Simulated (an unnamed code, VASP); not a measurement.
## InAs in VASP and in the unnamed code

Contents of INCAR:

```
SYSTEM = InAs
PREC = Accurate
ENCUT = 520
EDIFF = 1E-7
ISMEAR = 0
SIGMA = 0.1
LREAL = .False.
LASPH = .True.
NELM = 100
ALGO = Normal
ISIF = 2
LWAVE = .False.
LCHARG = .True.
LELF = .True.
LVHAR = .True.
NBANDS = 26
```

KPOINTS

```
regular mesh
0
Gamma
  10 8 10
  0 0 0
```

The input POSCAR:

```
InAs
1.0
    4.2690885202      0.0000000000      0.0000000000
    0.0000000000      6.0374028843      0.0000000000
    0.0000000000      0.0000000000      4.2552499044
In As
2 2
Direct
    0.0000000000     -0.0002786283      0.0000000000
    0.5000000000      0.4997213717      0.5000000000
    0.0000000000      0.2502786283      0.5000000000
    0.5000000000      0.7502786283      0.0000000000
```

Input for the unnamed code:

```yaml
crystal:
  lattice:
    - [4.2690885202, 0.0, 0.0]
    - [0.0, 6.0374028843, 0.0]
    - [0.0, 0.0, 4.2552499044]
  atoms:
    - { symbol: In, position: [0.0, -0.0002786283, 0.0] }
    - { symbol: In, position: [0.5, 0.4997213717, 0.5] }
    - { symbol: As, position: [0.0, 0.2502786283, 0.5] }
    - { symbol: As, position: [0.5, 0.7502786283, 0.0] }
basis:
  ecutwfc: 420
kpoints:
  mp_grid: { grid: [10, 8, 10] }
  band_path:
    path:
      - [[0.0, 0.0, 0.0], [0.0, -1.0, 0.0], [0.0, -1.0, 0.25161817]]
      - [[0.0, 0.0, 0.74838183], [0.0, 0.0, 0.0], [-0.75, 0.0, 0.0]]
      - [[-0.25, -1.0, 0.0], [0.0, -1.0, 0.0]]
      - [[0.0, 0.0, 0.0], [0.0, -0.5, 0.5], [-0.5, -0.5, 0.5], [-0.5, -0.5, 0.0], [0.0, 0.0, 0.0], [-0.5, 0.0, 0.5], [-0.5, -0.5, 0.5]]
    npoints: 10
hamiltonian:
  xc: lda
  pseudopotentials: { kind: paw }
scf:
  occupations: { method: gaussian, width: 0.1 }
  n_extra_bands: 8
output:
  forces: true
  stress: true
  eigenvalues: true
  dos: { projected: false, de: 0.02, nscf_kmesh: { grid: [15, 12, 15] } }
```

Alike in both runs: task single point; functional LDA; k mesh 10 × 8 × 10; occupations gaussian, width 0.1 eV; no spin polarisation.

```csv
,VASP,unnamed code
version,VASP 6.6.1,unnamed code
potentials or method,"VASP PAW LDA potentials, release 64 (In_d, As)","scalar-relativistic, plane waves, PAW"
plane-wave cutoff (eV),520,420
valence electrons in the cell,36,56
```

VASP gave:

| Property | Result |
| --- | --- |
| gap on the k mesh at the Fermi level (eV) | none |
| pressure (GPa) | 0.0 |
| largest component of the traceless stress (GPa) | 0.15 |

Q: What did the unnamed code give for the same quantities?

A: gap on the k mesh at the Fermi level (eV): none; pressure (GPa): -0.1; largest component of the traceless stress (GPa): 0.14.

A gap of «none» marks a metal or a gap that the smearing closes. The two sets of potentials don't hold the same shells in valence.

How long it took:

|  | VASP | unnamed code |
| --- | --- | --- |
| wall time | not given | 60 s |
| run on | 1 core | 4 threads |
| processor | Intel Xeon Platinum 8559C (Emerald Rapids) | AMD EPYC (Zen 3) |
| launch command | `mpirun -np 1 vasp_std > vasp.out` | `dft run input.yaml --threads 4 --pin off --max-ram 8192MiB --backend cpu --events-out ev --progress --plain --runs-dir out` |

Each run was timed once on a host shared with other jobs, which can slow it. A time includes anything else that the run computed. The unnamed code was a development build. These times show the scale of the cost.
